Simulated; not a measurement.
## CaBW: rattling a relaxed structure

The structure comes from a generated guess, relaxed at this level; another structure or a mixture of phases may lie lower.

All numbers below come from DFT PBE, scalar-relativistic, plane waves, PAW. Plane waves to 420 eV, a k mesh through Γ of 12×12×12 on the computed 3-atom cell and Gaussian smearing (0.10 eV); no spin polarisation.

The cell below (3 atoms, space group P-6m2 (No. 187)) is relaxed within its symmetry.

```
CELL_PARAMETERS angstrom
5.15675 0.00000 0.00000
-2.57837 4.46587 0.00000
0.00000 0.00000 4.09139
ATOMIC_POSITIONS crystal
Ca 0.00000 0.00000 0.50000
B 0.66667 0.33333 0.00000
W 0.66667 0.33333 0.50000
```

For the test a repeat of it with 6 atoms (edges 5.16, 5.16, 8.18 Å) was strained at random (σ = 1.5 % a component), the atoms were moved at random (σ = 0.05 Å), and all was relaxed again on a coarse 6×6×4 mesh (in the run’s order of axes) with 0.20 eV smearing, with no symmetry imposed.

Spin–orbit coupling, which can matter for W, is left out. The cell is a metal run without spin; a magnetic state may lie lower.

Question: Does it come back?

Answer: It doesn't return. The energy falls by 2047 meV/atom on that mesh, the volume changes by -45.6 %, and the end has space group P4/mmm (No. 123) at a loose tolerance. Relaxed again on a 14×14×10 mesh with 0.10 eV smearing, the new structure lies 2055 meV/atom below the first (mesh in the axes of the run's cell; the cell below is made exact in the group named). Space group P4/mmm (No. 123), tetragonal, a = 3.119 Å, c = 5.264 Å. Ca is surrounded by 2 B at 2.63 Å, 4 Ca at 3.12 Å and 8 W at 3.43 Å; around B lie 4 W at 2.21 Å and 2 Ca at 2.63 Å; W has 4 B at 2.21 Å, 4 W at 3.12 Å and 8 Ca at 3.43 Å.

```cif
data_structure
_symmetry_space_group_name_H-M 'P4/mmm'
_symmetry_Int_Tables_number 123
_cell_length_a 3.1187
_cell_length_b 3.1187
_cell_length_c 5.2641
_cell_angle_alpha 90.000
_cell_angle_beta 90.000
_cell_angle_gamma 90.000
_cell_volume 51.20
loop_
_atom_site_label
_atom_site_type_symbol
_atom_site_symmetry_multiplicity
_atom_site_Wyckoff_symbol
_atom_site_fract_x
_atom_site_fract_y
_atom_site_fract_z
_atom_site_occupancy
Ca1 Ca 1 d 0.50000 0.50000 0.50000 1
B1 B 1 c 0.50000 0.50000 0.00000 1
W1 W 1 a 0.00000 0.00000 0.00000 1
```

Wall times, where recorded: PBE single point (6 atoms), 5 s; PBE cell relaxation (3 runs, 3 to 6 atoms), 20 s to 8.6 min each. They ran on one thread of Intel Xeon 6975P-C (Granite Rapids). Launch command: `dft run input.yaml --threads 1 --pin off --max-ram 2560MiB --backend cpu --events-out ev --progress --plain --runs-dir out`. Each time covers all that its run computed. The hosts were shared with other jobs. The program was a development build.
